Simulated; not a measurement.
A crystal relaxed with r2SCAN in a plane-wave code has space group R-3m:H (No. 166) and a = 4.089 Å, c = 18.383 Å.

```csv
atom,site,x,y,z
Mg,3a,0.0000,0.0000,0.0000
Xx,6c,0.3333,0.6667,0.7735
Xx,6c,0.6667,0.3333,0.6921
Ba,3b,0.6667,0.3333,0.8333
```

The r2SCAN gap is indirect, 6.15 eV (k = (-0.010, 0.344, -0.365) to Γ), below the direct gap of 6.58 eV at Γ. The HSE06 gap is indirect, 7.43 eV (k = (-0.010, 0.344, -0.365) to Γ), below the direct gap of 7.88 eV at Γ. Meshes: r2SCAN 8×8×8, HSE06 4×4×4. r2SCAN's ε∞ is 2.2 along x and y, 2.3 along z.

**Question.** Which element is Xx?
A. H
B. F
C. Br
D. I

**Answer.** B. Xx is F: a 6-atom cell of BaMgF4 built on the fluorite structure (relaxed group R-3m). Around Mg lie 8 F at 1.96–2.41 Å; around F lie 1 Mg at 1.96 Å and 3 Ba at 2.60 Å; around F lie 3 Mg at 2.41 Å and 3 F at 2.54 Å and 1 Ba at 2.60 Å; around Ba lie 8 F at 2.60 Å.

All values are calculated for a non-magnetic cell, which may be hypothetical.

The runs are scalar-relativistic, without spin-orbit coupling.

Where an edge lies off the special points, it is a point of the mesh or the k point where a search put PBE's edge or least direct gap, reused for the other functionals, whose own edges may lie a little apart.

Coordinates of k points refer to the reciprocal vectors of the primitive cell of the runs.

The meshes of the hybrids are coarse, so their gaps aren't converged to the digits shown.

Cost: 7 timed runs behind this (inputs of 6 atoms) needed 6.8 to 90 s of wall time each (median 48 s), on 4 threads of Intel Xeon Platinum 8259CL (Skylake/Cascade Lake). For example: PBE band structure, 6.8 s; r2SCAN single point, 8.4 s; r2SCAN relaxation, 23 s; PBE relaxation, 48 s; HSE06 single point, 83 s. This isn't a like-for-like benchmark. The hosts were shared, and the program was a development build.
